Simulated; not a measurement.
## 6 guesses for HfH and where they end

All numbers below come from DFT PBE, scalar-relativistic, plane waves, PAW. Settings: cutoff 420 eV, Γ-centred meshes spaced at most about 0.3 Å⁻¹, and about 0.25 Å⁻¹ or finer for metals (2π included), Gaussian smearing. No spin polarisation in the final relaxations.

Each guess was relaxed in cell and atoms at zero pressure, within the symmetry of its start. Temperature and zero-point effects are left out. Coordination counts H atoms around Hf (those within 1.25 times the shortest such distance or 1.15 times the sum of covalent radii).

```
guess    made from  start group  V start (Å³/atom)                 end group  V end (Å³/atom)  coordination at the end  gap on mesh (eV)  E over the lowest end (meV/atom)
    1     NaH type        Fm-3m               14.1         Fm-3m (rock salt)             11.7                     Hf 6                 0                                 0
    2  random cell       P6/mmm               15.7                         ?                ?                        ?                 ?                                 ?
    3  random cell       P6/mmm               15.3                    P6/mmm             21.5                     Hf 2                 0                              1277
    4    TiNi type        Pm-3m               15.0  Pm-3m (caesium chloride)             12.3                     Hf 8                 0                               608
    5    ZnPd type       P4/mmm               13.1  Pm-3m (caesium chloride)             12.3                     Hf 8                 0                               611
    6      BN type     P6_3/mmc               15.2                  P6_3/mmc             14.5                     Hf 3                 0                               378
```

Guess 2 as it starts:

```xyz
2
Lattice="3.3302 0.0000 0.0000 -1.6651 2.8840 0.0000 0.0000 0.0000 3.2770" Properties=species:S:1:pos:R:3 pbc="T T T"
Hf    0.0000    0.0000    1.6385
H     0.0000    0.0000    0.0000
```

Question: Predict the end of this guess and its energy over the lowest end.

Answer: It ends in space group P6/mmm (No. 191), with a = 3.155 Å, c = 3.739 Å, 16.1 Å³/atom and no gap. It lies 0.68 eV/atom over the lowest end, above guess 5 and below guess 3. Counting H atoms around Hf, this end has Hf 2 and the lowest (guess 1) has Hf 6.

```xyz
2
Lattice="3.1552 0.0000 0.0000 -1.5776 2.7325 0.0000 0.0000 0.0000 3.7393" Properties=species:S:1:pos:R:3 pbc="T T T"
Hf    0.0000    0.0000    1.8697
H     0.0000    0.0000    0.0000
```

Formation energies are uncorrected and refer to the elements' standard structures at the same level (H₂ as a molecule).

Question: Is the lowest end bound against the elements?

Answer: Yes: its formation energy is −0.23 eV/atom. A negative formation energy is needed for stability but isn't enough: competing phases decide.

The k mesh leaves some 4 meV/atom of noise in the energy of each metallic cell. These runs have no spin–orbit coupling, which can matter for Hf. A magnetic state wasn't ruled out in cells without spin, among them Fm-3m, Pm-3m at 12.3 Å³/atom, P6/mmm at 16.1 Å³/atom. With hydrogen, zero-point motion can shift formation energies by some tens of meV/atom. Cells relaxed within their symmetry can be saddle points. A lower structure may well exist outside this small set. Some structure types and database cells were kept out of the candidates from the start, so a known form may be missing.

Time and hardware: 6 of the runs behind this (PBE cell relaxation; inputs of 2 to 4 atoms) took 30 to 90 s of wall time each (median 75 s), on one thread of Arm Neoverse V1. Launch command: `dft run input.yaml --threads 1 --pin off --max-ram 2560MiB --backend cpu --events-out ev --progress --plain --runs-dir out`. The hosts were shared with other jobs. The program was a development build.
